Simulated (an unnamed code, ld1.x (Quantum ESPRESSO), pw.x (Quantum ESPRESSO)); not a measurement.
V: does the TM potential hold in the solid?

V (Z = 23), norm-conserving Troullier–Martins (Kleinman–Bylander form), made with ld1.x (Quantum ESPRESSO) 7.5 (PBE, scalar-relativistic). Core [Ar], reference 3d3 4s2 4p0. Waves: 4p (bound, empty): rc 3.75 bohr; 3d (bound): rc 2.30 bohr; 4s (bound): rc 2.75 bohr. Local part: the s channel. Core correction: a·sin(br)/r model core inside 1.70 bohr.

Atomic tests: cutoffs needed: 45 Ry and 55 Ry (the cutoffs (Ry, on a coarse ladder) from which the occupation-weighted sum of valence levels, in a spherical-Bessel basis at the reference potential, stays within 10 and 1 mRy of its value at 400 Ry); ghost test: no extra level below or beside the all-electron valence levels (p, d, s, f tested) (spherical-Bessel basis up to 400 Ry, 20 bohr box); configuration tests: 1 of 7 tests not solved or not reliable.

Crystal test: fcc V in pw.x 7.5, no spin, 15³ k-points, Fermi–Dirac smearing 0.01 Ry, cutoffs 70/280 Ry. The reference is all-electron LAPW (unnamed code) with the same functional, mesh and smearing; V0 and B0 come from Birch–Murnaghan fits to the pressures at five volumes. Errors are pseudo minus all-electron; Δ is the rms difference of the E(V) curves that follow from these fits, minima aligned, over ±6 % about the mean V0. Mesh and smearing are coarse, so the numbers serve the comparison and aren't converged zero-temperature values; the lattice is a test structure that the element need not adopt.

```csv
V (Å³/atom),P all-electron (GPa),P pseudo (GPa)
13.271,9.40,25.97
13.620,4.23,19.43
13.969,-0.35,13.61
14.318,-4.40,8.43
14.667,-7.98,3.81
```

All-electron: a0 = 3.820 Å (V0 = 13.94 Å³/atom), B0 = 173.4 GPa.

Pseudopotential: mean pressure error (GPa): +14.07. The pressure does not cross zero within the volumes sampled, so no fit is given. The largest radius (3.75 bohr) exceeds half the bond length (2.55 bohr), so the spheres overlap, which is one possible source of error among others. This is a poor potential for the solid. Atomic configuration tests: 1 of 7 tests not solved or not reliable.

Problem. At the middle volume, how do free energy and pressure move when the wave cutoff is lowered (ecutrho kept at four times it)?

Solution.

| cutoff (Ry) | shift of F (meV/atom) | shift of P (GPa) |
| --- | --- | --- |
| 32 | +2443.2 | -128.90 |
| 42 | +227.8 | -19.60 |
| 56 | +2.2 | -0.19 |

The run at the middle volume (120 k-points, 8 iterations) took about 13 s on one core of a shared host (Neoverse-V1, 32 threads, 247 GiB, load 25).
